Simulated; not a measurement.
Runs of the program on SiC. Symmetry: Fm-3m, No. 225, cubic system. The conventional cell has a = 4.835 Å, b = 4.835 Å, c = 4.835 Å, α = 90.00°, β = 90.00°, γ = 90.00°. Si (site symmetry m-3m) is surrounded by 6 C at 2.42 Å. Around C (site symmetry m-3m) lie 6 Si at 2.42 Å. The cell was built by a generator and needn't be a form met in nature.

| task | level | cell | smearing | points for each segment of the path | gap on the mesh (eV) | pressure (GPa) | relaxed volume (Å³/atom) |
| --- | --- | --- | --- | --- | --- | --- | --- |
| band structure | PBE | as given | fermi-dirac 0.05 eV | 14 | none | -38.3 | - |
| relaxation of cell and atoms | LDA | relaxed | fermi-dirac 0.05 eV | - | none | 0.0 | 8.04 |
| band structure | PBEsol | as given | fermi-dirac 0.05 eV | 14 | none | -41.2 | - |
| relaxation of cell and atoms | PBE | relaxed | fermi-dirac 0.05 eV | - | none | 0.0 | (a) |
| single point | PBE | as given | gaussian 0.011 eV | - | none | -38.4 | - |
| band structure | LDA | as given | fermi-dirac 0.05 eV | 14 | none | -42.5 | - |

Alike in all rows: potentials or basis built-in PAW; no spin polarisation; k mesh 10 × 10 × 10; cutoff (eV) 420.

Question: Estimate the missing entries.

Answer: (a) 8.37.

Caveats: the pressure on the cell as given is tens of GPa (some runs); the PAW data sets come from PBE, with cores solved anew for the run's functional, which leaves a small shift of forces and pressure (some runs); the volume moved by over 15 % (some runs); the plane-wave basis is chosen anew once the cell has moved, so the energies of steps on either side of that aren't comparable (some runs).

A gap of «none» marks a metal or a gap under the smearing width.

Wall-clock times with 2 atoms in the input: PBE single point, 0.45 s; PBE band structure, 0.84 s; LDA band structure, 0.85 s; PBEsol band structure, 0.86 s; LDA cell relaxation, 3.8 s; PBE cell relaxation, 4 s. They ran on 2 threads of Arm Neoverse V2. Launch command: `dft run input.yaml --threads 2 --pin off --max-ram 5632MiB --backend cpu --events-out ev --progress --plain --runs-dir out`. Each time covers all that its run computed. The hosts were shared with other jobs. The program was a development build.
